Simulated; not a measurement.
Theory: DFT PBE, scalar-relativistic, plane waves, PAW. Several structures of BaHf₂O₄ were relaxed, and the powder pattern of one of them was computed from 10° to 70° in 2θ (λ = 1.5406 Å; lines under 1 % are left out).

Cu Kα1 powder pattern (kinematic, no thermal factors).
```json
{"2θ (°)": "13.46", "relative intensity": "6"}
{"2θ (°)": "21.62", "relative intensity": "2"}
{"2θ (°)": "22.34", "relative intensity": "20"}
{"2θ (°)": "26.18", "relative intensity": "61"}
{"2θ (°)": "27.11", "relative intensity": "2"}
{"2θ (°)": "28.99", "relative intensity": "100"}
{"2θ (°)": "31.28", "relative intensity": "51"}
{"2θ (°)": "35.41", "relative intensity": "21"}
{"2θ (°)": "36.90", "relative intensity": "13"}
{"2θ (°)": "41.17", "relative intensity": "24"}
{"2θ (°)": "41.74", "relative intensity": "25"}
{"2θ (°)": "45.60", "relative intensity": "19"}
{"2θ (°)": "46.39", "relative intensity": "25"}
{"2θ (°)": "47.34", "relative intensity": "7"}
{"2θ (°)": "47.85", "relative intensity": "6"}
{"2θ (°)": "49.94", "relative intensity": "21"}
{"2θ (°)": "54.94", "relative intensity": "35"}
{"2θ (°)": "55.86", "relative intensity": "12"}
{"2θ (°)": "58.34", "relative intensity": "8"}
{"2θ (°)": "60.07", "relative intensity": "16"}
{"2θ (°)": "60.96", "relative intensity": "7"}
{"2θ (°)": "63.10", "relative intensity": "13"}
{"2θ (°)": "63.52", "relative intensity": "14"}
{"2θ (°)": "64.92", "relative intensity": "6"}
{"2θ (°)": "67.65", "relative intensity": "8"}
{"2θ (°)": "68.46", "relative intensity": "9"}
{"2θ (°)": "69.70", "relative intensity": "6"}
```

Task: Which structure gives it?
A.

Space group P2/m (No. 10). a = 5.488 Å, b = 3.293 Å, c = 6.567 Å, α = 90.00°, β = 105.80°, γ = 90.00°
| atom | site | symmetry | x | y | z |
| --- | --- | --- | --- | --- | --- |
| Ba | 1f | 2/m | 0.0000 | 0.5000 | 0.5000 |
| Hf | 1a | 2/m | 0.0000 | 0.0000 | 0.0000 |
| Hf | 1e | 2/m | 0.5000 | 0.5000 | 0.0000 |
| O | 2n | m | 0.7789 | 0.5000 | 0.8256 |
| O | 2m | m | 0.2805 | 0.0000 | 0.8145 |

B.

Space group P4/mmm (No. 123). a = 3.984 Å, b = 3.984 Å, c = 8.093 Å, α = 90.00°, β = 90.00°, γ = 90.00°
```
atom  site  symmetry       x       y       z
  Ba    1a     4/mmm  0.0000  0.0000  0.0000
  Hf    2h       4mm  0.5000  0.5000  0.2980
   O    4i      2mm. 0.0000  0.5000  0.2331
```

C.

Space group Cmmm (No. 65). a = 4.325 Å, b = 13.145 Å, c = 3.976 Å, α = 90.00°, β = 90.00°, γ = 90.00°
```
atom  site  symmetry       x       y       z
  Ba    2a       mmm  0.0000  0.0000  0.0000
  Hf    4j       m2m  0.5000  0.1678  0.5000
   O    4j       m2m  0.5000  0.3306  0.5000
   O    4i       m2m  0.5000  0.1327  0.0000
```

Result: C. Its strongest line, at 2θ = 28.99°, has d = λ/(2 sin θ) = 3.078 Å and is the (1 3 0) reflection of the conventional Cmmm cell with a = 4.325 Å, b = 13.145 Å, c = 3.976 Å. The others have their strongest lines at 14.0° (A); 31.5° (B).

The cells needn't be stable.
